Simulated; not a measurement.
Method: DFT PBE, scalar-relativistic, plane waves, PAW. Settings: cutoff 420 eV, Γ-centred meshes spaced at most about 0.3 Å⁻¹, and about 0.25 Å⁻¹ or finer for metals (2π included), Gaussian smearing. No spin polarisation.

Each guess is relaxed in cell and atoms at zero pressure, on a coarse mesh first where it starts far from rest and then on a converged one. The steps can't lower the symmetry of the start, but it can rise. Energies are static (0 K, no zero-point motion).

Two unrelaxed guesses for CdSb2O2:

A.

```xyz
10
Lattice="6.9766 0.0000 0.0000 0.0000 6.9766 0.0000 0.0000 0.0000 4.0205" Properties=species:S:1:pos:R:3 pbc="T T T"
Cd    0.0000    0.0000    0.0000
Cd    3.4883    3.4883    0.0000
Sb    2.6448    6.1330    0.0000
Sb    0.8435    2.6448    0.0000
Sb    4.3318    0.8435    0.0000
Sb    6.1330    4.3318    0.0000
O     1.2459    4.7342    2.0103
O     2.2424    1.2459    2.0103
O     5.7307    2.2424    2.0103
O     4.7342    5.7307    2.0103
```

B.

```xyz
5
Lattice="4.4831 0.0000 0.0000 -2.2415 3.8825 0.0000 0.0000 0.0000 7.3196" Properties=species:S:1:pos:R:3 pbc="T T T"
Cd    0.0000    0.0000    0.0000
Sb    2.2416    1.2941    1.8224
Sb    0.0000    2.5883    5.4972
O     2.2416    1.2941    4.6148
O     0.0000    2.5883    2.7048
```

**Question.** Where do they end, and which end is lower?

**Answer.** A ends lower, by 70 meV/atom. A: P4/mbm at 19.6 Å³/atom → P4/mbm at 22.9 Å³/atom; B: P-3m1 at 25.5 Å³/atom → P-3m1 at 20.3 Å³/atom. The shortest distance is 2.04 Å (Sb–O) in the end of A and 2.13 Å (Sb–O) in the end of B. End of A. Conventional cell: a = 8.481 Å, c = 3.190 Å. Cd has 4 Sb at 3.00 Å, 2 Cd at 3.19 Å and 8 O at 3.64 Å; around Sb lie 2 O at 2.04 Å and 2 Cd at 3.00 Å; around O lie 2 Sb at 2.04 Å, 3 O at 3.19–3.36 Å and 4 Cd at 3.64 Å. End of B. Conventional cell: a = 3.914 Å, c = 7.637 Å. Around Cd lie 6 Sb at 3.29 Å; around Sb lie 1 O at 2.13 Å, 3 O at 2.37 Å and 3 Cd at 3.29 Å; O is surrounded by 1 Sb at 2.13 Å, 3 Sb at 2.37 Å and 3 O at 2.66 Å.

Ends held by symmetry can be saddle points. These runs have no spin–orbit coupling, which can matter for Sb.
